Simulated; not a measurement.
Al4Sb3N (ordering on zincblende) by several functionals

All numbers come from an electronic-structure code. Values at 0 K without nuclear motion; no magnetic order is allowed, and the phase may be a hypothetical one.

Al4Sb3N, ordered on the zincblende lattice (Cm) with 8 atoms a cell, relaxed with r2SCAN. It is monoclinic, Cm (No. 8); a = 13.354 Å, b = 4.036 Å, c = 7.066 Å, β = 101.1° in the conventional setting, 23.36 Å³ an atom. Around N lie 4 Al at 1.89–2.22 Å; around Sb lie 4 Al at 2.63–2.86 Å; around Sb lie 4 Al at 2.56–2.69 Å; around Sb lie 4 Al at 2.58–2.65 Å; around Al lie 2 N at 2.22 Å and 2 Sb at 2.65–2.86 Å; around Al lie 1 N at 1.92 Å and 3 Sb at 2.69–2.70 Å; around Al lie 1 N at 1.89 Å and 3 Sb at 2.62–2.64 Å; around Al lie 4 Sb at 2.56–2.63 Å.

```yaml
crystal:
  lattice:
    - [6.67655, -2.01787, -0.07025]
    - [6.67655, 2.01787, -0.07025]
    - [-1.28689, 0.00000, 6.94833]
  atoms:
    - { symbol: N, position: [0.99894, 0.99894, 0.00798] }
    - { symbol: Sb, position: [0.49838, 0.49838, 0.50059] }
    - { symbol: Sb, position: [0.74573, 0.74573, 0.22461] }
    - { symbol: Sb, position: [0.25740, 0.25740, 0.78089] }
    - { symbol: Al, position: [0.45905, 0.45905, 0.88415] }
    - { symbol: Al, position: [0.94866, 0.94866, 0.24529] }
    - { symbol: Al, position: [0.14283, 0.14283, 0.04707] }
    - { symbol: Al, position: [0.69901, 0.69901, 0.55943] }
```

Band edges at fixed r2SCAN geometry:

| level | k mesh | gap (eV) | kind | edges | least direct gap (eV) |
| --- | --- | --- | --- | --- | --- |
| PBE | 6×6×4 | none (overlap 0.35) | – | – | – |
| PBE+SOC | 6×6×4 | none (overlap 0.28) | – | – | – |
| r2SCAN | 6×6×4 | none (overlap 0.39) | – | – | – |

All runs use a smearing of 0.02 eV.
Wave cutoffs: 420 eV, 500 eV (r2SCAN).
Points off the special ones are mesh points or PBE's searched band edges, reused at the other levels.

With r2SCAN the bands overlap by 0.39 eV (counted from 1, band 31 peaks at k = (1/3, 1/3, -1/4) and band 32 bottoms out at Γ–C (0.20 of the way from Γ)): no gap. PBE+SOC gives no gap: the lowest nominally empty band dips 0.28 eV below the top of the last filled one (its bottom at Γ–C (0.20 of the way from Γ), the top at M₂), so the cell is a metal or semimetal at this level.

No level opens a gap, but no hybrid is among them, and semilocal functionals can close a real gap.

Only the levels marked +SOC include spin-orbit coupling.

Coordinates of k points refer to the reciprocal vectors of the primitive cell of the runs.

Cost: 5 timed runs behind this (inputs of 8 atoms) needed 15 s to 1.9 min of wall time each (median 77 s), on 4 threads of Arm Neoverse V2. Among them: PBE band structure, 15 s; r2SCAN single point, 21 s; PBE relaxation, 82 s; r2SCAN relaxation, 1.9 min. Launch command: `dft run input.yaml --threads 4 --pin off --max-ram 6451MiB --backend cpu --events-out ev --progress --plain --runs-dir out`. The times give a sense of scale, and aren't a controlled comparison. The hosts were shared with other jobs. The program was a development build.
